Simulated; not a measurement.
**Relaxing CrAs in the zincblende type**

First guess:

```
CELL_PARAMETERS angstrom
0.00000 2.83169 2.83169
2.83169 0.00000 2.83169
2.83169 2.83169 0.00000
ATOMIC_POSITIONS crystal
Cr 0.00000 0.00000 0.00000
As 0.25000 0.25000 0.25000
```

These are results of DFT, PBE, PAW with the program's default frozen-core files, scalar-relativistic, not measurements.

Cell and atoms relax within the symmetry of the start on a 10×10×10 k mesh with 0.05 eV Fermi–Dirac smearing, from parallel moments.

The start is built from a prototype, known or not as a phase of this compound; the cutoff is 420 eV.

The magnetic state is the one reached from parallel moments; other orders may lie lower.

Question: What is the pressure of the first guess?

Answer: -0.71 GPa.

Question: What does it relax to?

Answer: a = 5.644 Å, b = 5.644 Å, c = 5.644 Å, α = 90.00°, β = 90.00°, γ = 90.00° (conventional cell), 22.47 Å³ per atom:
```cif
data_structure
_symmetry_space_group_name_H-M 'F-43m'
_symmetry_Int_Tables_number 216
_cell_length_a 5.6438
_cell_length_b 5.6438
_cell_length_c 5.6438
_cell_angle_alpha 90.000
_cell_angle_beta 90.000
_cell_angle_gamma 90.000
_cell_volume 179.77
loop_
_atom_site_label
_atom_site_type_symbol
_atom_site_symmetry_multiplicity
_atom_site_Wyckoff_symbol
_atom_site_fract_x
_atom_site_fract_y
_atom_site_fract_z
_atom_site_occupancy
Cr1 Cr 4 a 0.00000 0.00000 0.00000 1
As1 As 4 d 0.25000 0.25000 0.75000 1
```

Question: How much energy does the relaxation release?

Answer: 1 meV/atom.

Question: What moment does the relaxed primitive cell (2 atoms) carry?

Answer: 3.00 μB.

Run time: the run behind this (2 atoms in its input) took 42 s of wall time on one thread (processor not recorded). Command: `dft run input.yaml --threads 1 --pin off --max-ram 3072MiB --backend cpu --events-out ev --progress --plain --runs-dir out`. The program was a development build.
